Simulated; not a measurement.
## Calculated with an electronic-structure code: Li3BiRuPb, relaxation

input.yaml:

```yaml
crystal:
  lattice:
    - [2.238639, 3.900758, 0.016998]
    - [-2.271335, 3.919635, 0.008886]
    - [0.012872, 0.023714, 7.160513]
  atoms:
    - { symbol: Li, position: [0.384764, 0.347249, 0.621674] }
    - { symbol: Li, position: [0.570885, 0.705043, 0.359238] }
    - { symbol: Li, position: [0.002312, 0.967705, 0.501002] }
    - { symbol: Ru, position: [0.011244, 0.008258, 0.976863], spin: 2.0 }
    - { symbol: Pb, position: [0.324496, 0.355945, 0.198787] }
    - { symbol: Bi, position: [0.640675, 0.668061, 0.749254] }
kpoints:
  mp_grid: { grid: [5, 5, 3], shift: [0.0, 0.0, 0.0] }
magnetization:
  spin_polarized: true
scf:
  occupations: { method: methfessel_paxton, width: 0.1223 }
  lower_state_search: "off"
hamiltonian:
  pseudopotentials: { kind: paw }
  xc: r2scan
basis:
  ecutwfc: 500
  fft_grid_basis: typed
relax:
  max_steps: 60
output:
  forces: true
  stress: true
  eigenvalues: true
  bader: false
  populations: true
  elf: true
  write_potential: true
  volumetric_format: npy
  dos:
    e_range: [-12, 8]
    de: 0.05
    projected: { site_lists: { Bi: [Bi], Li: [Li], Pb: [Pb], Ru: [Ru] } }
  write_density: true
checkpoint:
  read: saved_state
```

The command:

```bash
dft run input.yaml --threads 2 --pin off --max-ram 4096MiB --backend cpu --events-out ev --progress --plain --runs-dir out
```

Origin of the cell: a cell with a point defect, so it need not be a known compound.

The saved state is a converged single point of the same cell. Its moments changed on the way.

Steps:

| step | ΔF (meV/atom) | max force component (eV/Å) | SCF iterations | step was |
| --- | --- | --- | --- | --- |
| 1 | 0.0 | 1.494 | 14 | accepted |
| 2 | -127.2 | 0.984 | 106 | accepted |
| 3 | -184.5 | 0.398 | 10 | accepted |
| 4 | -207.1 | 0.257 | 10 | accepted |
| 5 | -219.0 | 0.132 | 10 | accepted |
| 6 | -224.1 | 0.068 | 9 | accepted |
| 7 | -225.1 | 0.024 | 9 | accepted |
| 8 | -225.3 | 0.038 | 12 | accepted |
| 9 | -226.6 | 0.087 | 21 | accepted |
| 10 | -230.1 | 0.072 | 19 | accepted |
| 11 | -229.8 | 0.245 | 16 | rejected |
| 12 | -231.9 | 0.039 | 21 | accepted |
| 13 | -232.4 | 0.014 | 18 | accepted |
| 14 | -232.4 | 0.006 | 18 | accepted |
| 15 | -232.4 | 0.018 | 18 | rejected |
| 16 | -232.4 | 0.002 | 17 | accepted |

Step 1, with forces in eV/Å:

```xyz
6
Lattice="2.239 3.901 0.017 -2.271 3.920 0.009 0.013 0.024 7.161" Properties=species:S:1:pos:R:3:forces:R:3 pbc="T T T" step=1
Li    0.081    2.877    4.461   -0.073   -1.494    0.278
Li   -0.319    4.999    2.588    0.495    0.697   -0.681
Li   -2.186    3.814    3.596   -0.441    0.072    0.066
Ru    0.019    0.099    6.995    0.036    0.066    0.161
Pb   -0.079    2.666    1.432   -0.175   -0.568   -1.298
Bi   -0.074    5.135    5.382    0.157    1.228    1.474
```

Step 2, with forces in eV/Å:

```xyz
6
Lattice="2.239 3.901 0.017 -2.271 3.920 0.009 0.013 0.024 7.161" Properties=species:S:1:pos:R:3:forces:R:3 pbc="T T T" step=2
Li    0.059    2.740    4.539   -0.209   -0.488    0.405
Li   -0.256    5.074    2.489    0.359    0.285   -0.511
Li   -2.234    3.835    3.601   -0.217    0.114    0.019
Ru    0.022    0.106    7.013   -0.046   -0.055   -0.087
Pb   -0.102    2.610    1.259   -0.022   -0.164   -0.813
Bi   -0.047    5.225    5.553    0.136    0.307    0.984
```

Step 3, with forces in eV/Å:

```xyz
6
Lattice="2.239 3.901 0.017 -2.271 3.920 0.009 0.013 0.024 7.161" Properties=species:S:1:pos:R:3:forces:R:3 pbc="T T T" step=3
Li    0.009    2.680    4.640   -0.085   -0.189    0.361
Li   -0.186    5.109    2.381    0.198    0.150   -0.398
Li   -2.268    3.864    3.602   -0.120    0.075    0.032
Ru    0.011    0.088    6.981   -0.099   -0.138   -0.086
Pb   -0.093    2.592    1.103    0.079    0.034   -0.037
Bi   -0.033    5.258    5.748    0.027    0.068    0.128
```

Step 4, with forces in eV/Å:

```xyz
6
Lattice="2.239 3.901 0.017 -2.271 3.920 0.009 0.013 0.024 7.161" Properties=species:S:1:pos:R:3:forces:R:3 pbc="T T T" step=4
Li   -0.023    2.639    4.792   -0.021   -0.055    0.240
Li   -0.102    5.179    2.213    0.054    0.043   -0.257
Li   -2.287    3.908    3.595   -0.040    0.022    0.014
Ru   -0.026    0.034    6.993   -0.032   -0.049   -0.053
Pb   -0.072    2.593    1.072    0.047    0.025    0.082
Bi   -0.047    5.238    5.791   -0.009    0.015   -0.026
```

Step 5, with forces in eV/Å:

```xyz
6
Lattice="2.239 3.901 0.017 -2.271 3.920 0.009 0.013 0.024 7.161" Properties=species:S:1:pos:R:3:forces:R:3 pbc="T T T" step=5
Li   -0.035    2.621    4.969    0.003    0.002    0.127
Li   -0.067    5.212    2.024   -0.002   -0.001   -0.132
Li   -2.299    3.926    3.589   -0.007    0.002   -0.001
Ru   -0.047    0.004    7.000    0.045    0.038   -0.033
Pb   -0.056    2.600    1.075   -0.018   -0.019    0.067
Bi   -0.055    5.228    5.797   -0.020   -0.021   -0.028
```

Step 6, with forces in eV/Å:

```xyz
6
Lattice="2.239 3.901 0.017 -2.271 3.920 0.009 0.013 0.024 7.161" Properties=species:S:1:pos:R:3:forces:R:3 pbc="T T T" step=6
Li   -0.030    2.624    5.152   -0.007   -0.009    0.031
Li   -0.069    5.213    1.829   -0.005   -0.011   -0.038
Li   -2.303    3.931    3.579    0.000   -0.002   -0.010
Ru   -0.047   -0.003    7.006    0.056    0.054   -0.002
Pb   -0.055    2.599    1.091   -0.029   -0.025    0.068
Bi   -0.054    5.225    5.797   -0.015   -0.007   -0.050
```

Step 7, with forces in eV/Å:

```xyz
6
Lattice="2.239 3.901 0.017 -2.271 3.920 0.009 0.013 0.024 7.161" Properties=species:S:1:pos:R:3:forces:R:3 pbc="T T T" step=7
Li   -0.035    2.623    5.225    0.005    0.003    0.011
Li   -0.073    5.203    1.735   -0.004    0.008   -0.007
Li   -2.307    3.927    3.564    0.001   -0.002   -0.022
Ru   -0.036    0.009    7.018    0.017    0.022    0.024
Pb   -0.055    2.598    1.124   -0.009   -0.015   -0.006
Bi   -0.053    5.230    5.789   -0.011   -0.015    0.000
```

Step 8, with forces in eV/Å:

```xyz
6
Lattice="2.239 3.901 0.017 -2.271 3.920 0.009 0.013 0.024 7.161" Properties=species:S:1:pos:R:3:forces:R:3 pbc="T T T" step=8
Li   -0.033    2.623    5.258   -0.002   -0.005   -0.004
Li   -0.078    5.206    1.692    0.005   -0.010    0.005
Li   -2.307    3.925    3.539   -0.001   -0.001   -0.030
Ru   -0.031    0.013    7.036    0.000    0.001    0.038
Pb   -0.057    2.596    1.137   -0.006    0.010   -0.001
Bi   -0.053    5.228    5.792    0.004    0.005   -0.008
```

Step 9, with forces in eV/Å:

```xyz
6
Lattice="2.239 3.901 0.017 -2.271 3.920 0.009 0.013 0.024 7.161" Properties=species:S:1:pos:R:3:forces:R:3 pbc="T T T" step=9
Li   -0.032    2.614    5.352   -0.001    0.017   -0.025
Li   -0.084    5.206    1.525    0.003    0.002    0.062
Li   -2.308    3.911    3.397   -0.006    0.004   -0.077
Ru   -0.019    0.031    7.149   -0.053   -0.043    0.087
Pb   -0.064    2.601    1.218    0.047    0.015   -0.006
Bi   -0.051    5.227    5.814    0.010    0.006   -0.040
```

Step 10, with forces in eV/Å:

```xyz
6
Lattice="2.239 3.901 0.017 -2.271 3.920 0.009 0.013 0.024 7.161" Properties=species:S:1:pos:R:3:forces:R:3 pbc="T T T" step=10
Li   -0.033    2.623    5.255    0.000    0.001   -0.021
Li   -0.075    5.205    1.614   -0.002    0.000    0.002
Li   -2.317    3.913    3.255    0.001   -0.001   -0.071
Ru   -0.027    0.019    7.248    0.001    0.003   -0.030
Pb   -0.056    2.599    1.224    0.002   -0.001    0.072
Bi   -0.052    5.230    5.859   -0.003   -0.002    0.047
```

Step 12, with forces in eV/Å:

```xyz
6
Lattice="2.239 3.901 0.017 -2.271 3.920 0.009 0.013 0.024 7.161" Properties=species:S:1:pos:R:3:forces:R:3 pbc="T T T" step=12
Li   -0.033    2.624    5.184    0.001    0.000   -0.012
Li   -0.075    5.205    1.652    0.002   -0.001   -0.007
Li   -2.317    3.912    3.156    0.001   -0.001   -0.039
Ru   -0.028    0.019    7.271    0.005    0.003    0.010
Pb   -0.055    2.599    1.270   -0.005    0.001    0.018
Bi   -0.051    5.231    5.921   -0.003   -0.001    0.031
```

Step 16, with forces in eV/Å:

```xyz
6
Lattice="2.239 3.901 0.017 -2.271 3.920 0.009 0.013 0.024 7.161" Properties=species:S:1:pos:R:3:forces:R:3 pbc="T T T" step=16
Li   -0.033    2.623    5.127   -0.001    0.000   -0.001
Li   -0.074    5.205    1.674    0.000    0.000   -0.002
Li   -2.317    3.910    3.082    0.000    0.000    0.001
Ru   -0.027    0.020    7.294    0.000    0.000   -0.001
Pb   -0.055    2.600    1.308    0.000    0.000    0.001
Bi   -0.051    5.232    5.971    0.001   -0.001    0.002
```

| Item | Value |
| --- | --- |
| Free energy lowered by | 232.4 meV/atom |
| Final pressure | -2.72 GPa |
| Relaxation steps listed | 16 |

Caveats: a starting moment was lost; no spin-orbit coupling, though heavy elements are present; the SCF threshold is looser than advised for a stress; the k mesh is coarse if the cell is a metal; the program can leave such a cell on a higher state.

It ran for 28 min on 2 threads of Arm Neoverse V2, with other jobs on the host, peak memory 1.3 GiB, from a saved density.
